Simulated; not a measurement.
Method: DFT PBE, scalar-relativistic, plane waves, PAW. Cutoff 420 eV, Γ-centred meshes of about 0.25 Å⁻¹ or finer for metals and 0.3 Å⁻¹ for insulators (2π included), Gaussian smearing. No spin polarisation.

All energies are static (0 K, no zero-point motion).

Two forms of Sb₅S₂ were relaxed alike.

A. Space group C2/m (No. 12), monoclinic, a = 11.936 Å, b = 7.623 Å, c = 5.057 Å, β = 112.0°. Around Sb on a site of symmetry 2/m lie 2 S at 2.81 Å and 4 Sb at 3.07 Å; Sb on a site of symmetry 1 has 1 S at 2.58 Å and 2 Sb at 2.92–3.07 Å; S has 2 Sb at 2.58 Å and 1 Sb at 2.81 Å.

B. Space group R-3m (No. 166), trigonal, a = 7.081 Å, c = 13.739 Å. Sb on a site of symmetry 2/m is surrounded by 2 S at 2.73 Å, 2 Sb at 3.07 Å and 6 Sb at 3.54 Å; Sb on a site of symmetry -3m is surrounded by 2 S at 2.77 Å and 6 Sb at 3.54 Å; around Sb on a second site of symmetry -3m lie 6 Sb at 3.07 Å; S is surrounded by 4 Sb at 2.73–2.77 Å.

Task: Which form is favoured at zero pressure, and by what margin per atom?

Result: A is lower, by 26 meV/atom. A has space group C2/m (No. 12), 30.5 Å³/atom and no gap on its mesh; B has space group R-3m (No. 166), 28.4 Å³/atom and no gap. Counting Sb atoms around S (those within 1.25 times the shortest such distance or 1.15 times the sum of covalent radii, 1.27 where that leaves under three), A has S 3 and B has S 4. A holds Sb–Sb nets (shortest 2.92 Å); in B the shortest Sb–Sb distance is 3.07 Å, near bonding range too. The lower one is the more open, so pressure narrows the difference. Even the lower one lies +0.07 eV/atom against the reference forms of the elements (uncorrected), so neither is stable at this level. Both come from trial cells of a structure search, whose lowest cell (R-3m, 28.0 Å³/atom) lies 123 meV/atom below the lower of the two.

For metals, differences of a few meV/atom aren't resolved. Spin–orbit coupling, which can matter for Sb, is left out. In C2/m, R-3m an odd number of electrons in the primitive cell allows no gap without spin; a larger cell or a magnetic state could open one. Cells relaxed within their symmetry can be saddle points. Some candidate types were left out of the draw beforehand, so a known form may be missing.

Run times: 3 of the runs behind this (PBE cell relaxation; inputs of 7 atoms) took 96 s to 11 min of wall time each, on one thread of Arm Neoverse V1. Launch command: `dft run input.yaml --threads 1 --pin off --max-ram 2560MiB --backend cpu --events-out ev --progress --plain --runs-dir out`. The hosts were shared with other jobs. The program was a development build.
